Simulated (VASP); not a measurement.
Set up this calculation in VASP 6.6.1, as the native input.

| Item | Value |
| --- | --- |
| Task | single point |
| Functional | HSE06 |
| Potentials or basis | VASP PAW PBE potentials, release 64 (Mg, Se) |
| Cutoff | 520 eV |
| k mesh | 6 × 6 × 6 |
| Occupations | gaussian, width 0.01 eV |
| Spin | no spin polarisation |
| Dipole correction | no |
| Exchange at q = 0 | truncated |
| Grid for exact exchange (PRECFOCK) | Normal |
| Screening parameter | 0.2079 1/A |
| Further INCAR settings | ALGO = Normal; EDIFF = 1e-07; NBANDS = 11 |

MgSe:

```xyz
2
Lattice="0.0000 2.9735 2.9735 3.1350 0.0000 2.9735 3.1350 2.9735 0.0000" Properties=species:S:1:pos:R:3 pbc="T T T"
Mg    0.0000    0.0000    0.0000
Se    1.5675    1.4868    1.4868
```

The cell was built by a generator and needn't be a form met in nature.

The cell isn't the ideal one: uniaxial_x strain +5.4%.

These files were run (other wordings do the same):

POSCAR

```
MgSe
1.0
    0.0000000000      2.9735414851      2.9735414851
    3.1350047877      0.0000000000      2.9735414851
    3.1350047877      2.9735414851      0.0000000000
Mg Se
1 1
Direct
    0.0000000000      0.0000000000      0.0000000000
    0.2500000000      0.2500000000      0.2500000000
```

INCAR.step1

```
SYSTEM = MgSe
ALGO = Normal
EDIFF = 1E-5
ENCUT = 520
GGA = PE
ISIF = 2
ISMEAR = 0
LASPH = .TRUE.
LREAL = .FALSE.
LWAVE = .TRUE.
NBANDS = 11
NELM = 100
PREC = Accurate
SIGMA = 0.01
```

INCAR.step2

```
SYSTEM = MgSe
ALGO = Normal
EDIFF = 1E-7
ENCUT = 520
GGA = PE
HFSCREEN = 0.2079
ISIF = 2
ISMEAR = 0
ISTART = 1
LASPH = .TRUE.
LCHARG = .TRUE.
LELF = .TRUE.
LHFCALC = .TRUE.
LREAL = .FALSE.
LVHAR = .TRUE.
LWAVE = .FALSE.
NBANDS = 11
NELM = 100
PREC = Accurate
PRECFOCK = Normal
SIGMA = 0.01
```

KPOINTS

```
k-points
0
G
  6 6 6
  0 0 0
```

Potentials or basis: VASP PAW PBE potentials, release 64 (Mg, Se).

The run is started by

```console
$ cat potpaw_PBE.64/Mg/POTCAR potpaw_PBE.64/Se/POTCAR > POTCAR
$ cp INCAR.step1 INCAR
$ mpirun -np 1 vasp_std > vasp.out
$ cp INCAR.step2 INCAR
$ mpirun -np 1 vasp_std > vasp.out
```

Results of the run:

The pressure is -2.4 GPa and the band gap on the k mesh is 3.29 eV, direct.

Caveat: the PAW data sets were made with another functional, which shifts forces and pressure a little.

Run time: 28 min on 1 thread of Intel(R) Xeon(R) Platinum 8488C (Sapphire Rapids), on a shared host, peak memory 0.31 GiB.
